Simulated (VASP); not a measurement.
# Li₁₂HO: convergence, adsorption on a surface

Li₁₂HO, slab, 14 atoms in the cell. PBE; PAW potentials Li_sv, O, H (PBE set). VASP 6.6.1.

Wanted: adsorption energy within 0.03 eV per adsorbate; forces on adsorbate within 0.05 eV/Å.

Crystal: Li, Im-3m; Face: (1 0 0); Atomic planes: 3; Dipole correction: yes.

Adsorption energy: slab with the adsorbate less the clean slab less (H₂O less half an H₂ molecule); negative if the adsorbate binds.

The series start from vacuum (Å): 12; Cutoff ENCUT (eV): 650; k spacing (1/Å): 0.3; Smearing SIGMA (eV): 0.1; vacuum around the gas molecule (Å): 10; correction: LDIPOL; PREC: Accurate; ALGO: Normal; SCF threshold EDIFF (eV): 1e-6; atomic planes: 3. Each series keeps the choices made before it, and each single choice may use up half of a tolerance. Times cover all steps of a run.

## Vacuum (Å)

| Vacuum (Å) | Adsorption energy (eV per adsorbate) | Forces on adsorbate, largest deviation (eV/Å) |
|---|---|---|
| 6 | -0.411 | 0.020 |
| 8 | -0.216 | 0.006 |
| 10 | -0.175 | 0.003 |
| 12 | -0.168 | 0.002 |
| 16 (reference) | -0.168 | 0.000 |

Chosen: 10, the loosest value from which every tighter one stays within half of the tolerance.

## Cutoff ENCUT (eV)

| Cutoff ENCUT (eV) | Adsorption energy (eV per adsorbate) | Forces on adsorbate, largest deviation (eV/Å) | Time (s) |
|---|---|---|---|
| 400 | -0.190 | 0.025 | 144 |
| 500 | -0.179 | 0.026 | 192 |
| 575 | -0.176 | 0.025 | 266 |
| 650 | -0.175 | 0.020 | 334 |
| 750 | -0.173 | 0.035 | 466 |
| 900 (reference) | -0.176 | 0.000 | 615 |

Chosen: 900; the next looser run is off by more than half of the tolerance, so convergence isn't shown beyond this value.

## k spacing (1/Å)

| k spacing (1/Å) | Adsorption energy (eV per adsorbate) | Forces on adsorbate, largest deviation (eV/Å) | Time (s) |
|---|---|---|---|
| 0.7 | -0.142 | 0.023 | 335 |
| 0.5 | -0.142 | 0.023 | 340 |
| 0.4 | -0.152 | 0.012 | 316 |
| 0.3 | -0.176 | 0.003 | 615 |
| 0.22 | -0.159 | 0.003 | 633 |
| 0.16 (reference) | -0.150 | 0.000 | 744 |

Chosen: 0.22.

## Smearing SIGMA (eV)

| Smearing SIGMA (eV) | Adsorption energy (eV per adsorbate) | Forces on adsorbate, largest deviation (eV/Å) |
|---|---|---|
| 0.4 | -0.152 | 0.002 |
| 0.3 | -0.150 | 0.002 |
| 0.2 | -0.156 | 0.002 |
| 0.1 | -0.159 | 0.002 |
| 0.05 (reference) | -0.158 | 0.000 |

Chosen: 0.4.

These runs use the 5 × 5 × 1 mesh, and narrower widths need denser meshes.

## All choices together

| Input | Adsorption energy (eV per adsorbate) | Forces on adsorbate, largest deviation (eV/Å) |
|---|---|---|
| program defaults, no dipole correction of the potential, coarse mesh (naive) | -0.133 | 0.049 |
| chosen settings | -0.152 | 0.028 |
| reference settings throughout | -0.133 | 0.000 |

The chosen settings stay within the tolerance of the reference run, but the reference itself isn't shown to be converged in: Cutoff ENCUT (eV), vacuum around the gas molecule (Å), SCF threshold EDIFF (eV), atomic planes.

Values of the reference run: Forces on adsorbate: 0.1674, 0, -1.312, -0.1552, 0, -0.3802 eV/Å.

## The input

INCAR.step1:
```
SYSTEM = Li12HO
ALGO = Normal
EDIFF = 1E-6
EDIFFG = -0.01
ENCUT = 900
GGA = PE
IBRION = 2
ISMEAR = 0
ISYM = 0
LASPH = .True.
LCHARG = .False.
LREAL = .False.
LWAVE = .False.
NELM = 120
NSW = 40
PREC = Accurate
SIGMA = 0.01
```

INCAR.step3:
```
SYSTEM = Li12HO
ALGO = Normal
AMIN = 0.01
DIPOL = 0.5 0.5 0.5
EDIFF = 1E-6
ENCUT = 900
GGA = PE
IDIPOL = 3
ISMEAR = 1
KPAR = 4
LASPH = .True.
LCHARG = .False.
LDIPOL = .True.
LREAL = Auto
LVACPOTAV = .True.
LVHAR = .True.
LWAVE = .False.
NELM = 120
PREC = Accurate
SIGMA = 0.4
```

KPOINTS.step1:
```
Automatic mesh
0
Gamma
  1 1 1
  0 0 0
```

KPOINTS.step3:
```
Automatic mesh
0
Gamma
  5 5 1
  0 0 0
```

POSCAR.step1:
```
H2O
1.0
   11.5200000000      0.0000000000      0.0000000000
    0.0000000000     11.8200000000      0.0000000000
    0.0000000000      0.0000000000     12.1200000000
O H
1 2
Direct
    0.5000000000      0.5000000000      0.4756600660
    0.5659722222      0.5000000000      0.5243399340
    0.4340277778      0.5000000000      0.5243399340
```

POSCAR.step2:
```
H
1.0
   10.7500000000      0.0000000000      0.0000000000
    0.0000000000     11.0500000000      0.0000000000
    0.0000000000      0.0000000000     11.3500000000
H
2
Direct
    0.5000000000      0.5000000000      0.4669603524
    0.5000000000      0.5000000000      0.5330396476
```

POSCAR.step3:
```
Li
1.0
    6.8536344515      0.0000000000      0.0000000000
    0.0000000000      6.8536344515      0.0000000000
    0.0000000000      0.0000000000     13.4268172258
Li
12
Direct
    0.1250000000      0.1250000000      0.3723890715
    0.1250000000      0.6250000000      0.3723890715
    0.6250000000      0.1250000000      0.3723890715
    0.6250000000      0.6250000000      0.3723890715
    0.3750000000      0.3750000000      0.5000000000
    0.3750000000      0.8750000000      0.5000000000
    0.8750000000      0.3750000000      0.5000000000
    0.8750000000      0.8750000000      0.5000000000
    0.6250000000      0.6250000000      0.6276109285
    0.6250000000      0.1250000000      0.6276109285
    0.1250000000      0.6250000000      0.6276109285
    0.1250000000      0.1250000000      0.6276109285
```

POSCAR.step4:
```
Li12HO
1.0
    6.8536344515      0.0000000000      0.0000000000
    0.0000000000      6.8536344515      0.0000000000
    0.0000000000      0.0000000000     16.2380172251
Li O H
12 1 1
Direct
    0.1250000000      0.1250000000      0.3079193679
    0.1250000000      0.6250000000      0.3079193679
    0.6250000000      0.1250000000      0.3079193679
    0.6250000000      0.6250000000      0.3079193679
    0.3750000000      0.3750000000      0.4134377073
    0.3750000000      0.8750000000      0.4134377073
    0.8750000000      0.3750000000      0.4134377073
    0.8750000000      0.8750000000      0.4134377073
    0.6250000000      0.6250000000      0.5189560467
    0.6250000000      0.1250000000      0.5189560467
    0.1250000000      0.6250000000      0.5189560467
    0.1250000000      0.1250000000      0.5189560467
    0.6250000000      0.6250000000      0.6360393072
    0.6760677951      0.6250000000      0.6920806321
```

Commands (each step's output is kept before the next begins):
```
cat potpaw_PBE.64/O/POTCAR potpaw_PBE.64/H/POTCAR > POTCAR
cp INCAR.step1 INCAR
cp KPOINTS.step1 KPOINTS
cp POSCAR.step1 POSCAR
mpirun -np 4 vasp_gam > vasp.out
cat potpaw_PBE.64/H/POTCAR > POTCAR
rm WAVECAR CHG
cp POSCAR.step2 POSCAR
mpirun -np 4 vasp_gam > vasp.out
cat potpaw_PBE.64/Li_sv/POTCAR > POTCAR
rm WAVECAR CHG
cp INCAR.step3 INCAR
cp KPOINTS.step3 KPOINTS
cp POSCAR.step3 POSCAR
mpirun -np 4 vasp_std > vasp.out
cat potpaw_PBE.64/Li_sv/POTCAR potpaw_PBE.64/O/POTCAR potpaw_PBE.64/H/POTCAR > POTCAR
rm WAVECAR CHG
cp POSCAR.step4 POSCAR
mpirun -np 4 vasp_std > vasp.out
```

The naive input happens to agree within the tolerance here, in 24 s.

Limits: OH on the (100) face, one per 2×2 surface cell, energies counted from the clean slab and H₂O less half an H₂ molecule, negative if the adsorbate binds; the slab and the adsorbate keep their starting positions, so the energy isn't that of the relaxed adsorbate, and a positive one only means uphill from that reference; the program found no field-free region, so the vacuum level is rough.

The chosen input took VASP 6.6.1 634 s on 4 cores (Intel Xeon 6975P-C (Granite Rapids)), a shared host.

## An input that fails: cutoff far too low

It runs to its end, but against the unchanged starting input it is off by 0.092 eV per adsorbate in the adsorption energy, 0.169 eV/Å in the forces on adsorbate.

Changes against the starting input:
```
(all steps)
- ENCUT = 650
+ ENCUT = 300
```
